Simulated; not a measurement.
The calculation used DFT PBE, scalar-relativistic, plane waves, PAW. All cells share a 420 eV cutoff and Γ-centred k meshes spaced at most about 0.3 Å⁻¹ (about 0.25 or finer for metals, 2π included). No spin polarisation.

Energies over the elements count from the elements' standard structures at the same level, with no fitted energy shifts. The references include crystalline Br.

All energies are static (0 K, no zero-point motion). The comparison covers the computed candidates alone. These runs have no spin–orbit coupling, which can matter for Pb. An odd number of electrons in the primitive cell allows no gap without spin; a larger cell or a magnetic state could open one. The reference form of Br is held partly by dispersion forces, which this level lacks.

A search for MgPbBr₃ gave 5 distinct relaxed structures. Coordination counts Br atoms around Mg and Pb (those within 1.25 times the shortest such distance or 1.15 times the sum of covalent radii; the shortest distance is added where it is long for a bond). Cells relaxed within their symmetry can be saddle points.

Task: What is the best candidate for MgPbBr₃?

Result: The one with the cubic perovskite type, space group Pm-3m (No. 221), reached from: TbBPd3 type (Pm-3m). It has a = 5.280 Å, 29.4 Å³/atom, no gap on the mesh. Mg is surrounded by 6 Br at 2.64 Å; around Pb lie 12 Br at 3.73 Å (long contacts); around Br lie 2 Mg at 2.64 Å, 4 Pb at 3.73 Å and 8 Br at 3.73 Å. Its energy over the elements is −0.83 eV/atom. It lies below the elements, which doesn't yet make it stable against other compounds or structures. An observed structure of this formula, if there is one, may be missing.

```cif
data_structure
_symmetry_space_group_name_H-M 'Pm-3m'
_symmetry_Int_Tables_number 221
_cell_length_a 5.2796
_cell_length_b 5.2796
_cell_length_c 5.2796
_cell_angle_alpha 90.000
_cell_angle_beta 90.000
_cell_angle_gamma 90.000
_cell_volume 147.16
loop_
_atom_site_label
_atom_site_type_symbol
_atom_site_symmetry_multiplicity
_atom_site_Wyckoff_symbol
_atom_site_fract_x
_atom_site_fract_y
_atom_site_fract_z
_atom_site_occupancy
Mg1 Mg 1 b 0.50000 0.50000 0.50000 1
Pb1 Pb 1 a 0.00000 0.00000 0.00000 1
Br1 Br 3 c 0.00000 0.50000 0.50000 1
```

Task: How much higher is the P4/mmm structure with 40.3 Å³/atom and coordination Mg 8 from 4.2 Å, Pb 2 (reached from: random cell)?

Result: 0.75 eV/atom. It has no gap on its mesh. It holds Br–Br units of three or more atoms (shortest 2.62 Å).

Task: How much higher is the P-62m structure with 61.3 Å³/atom and coordination Mg 6 from 4.0 Å, Pb 3 (reached from: random cell)?

Result: 0.63 eV/atom. It has no gap on its mesh.
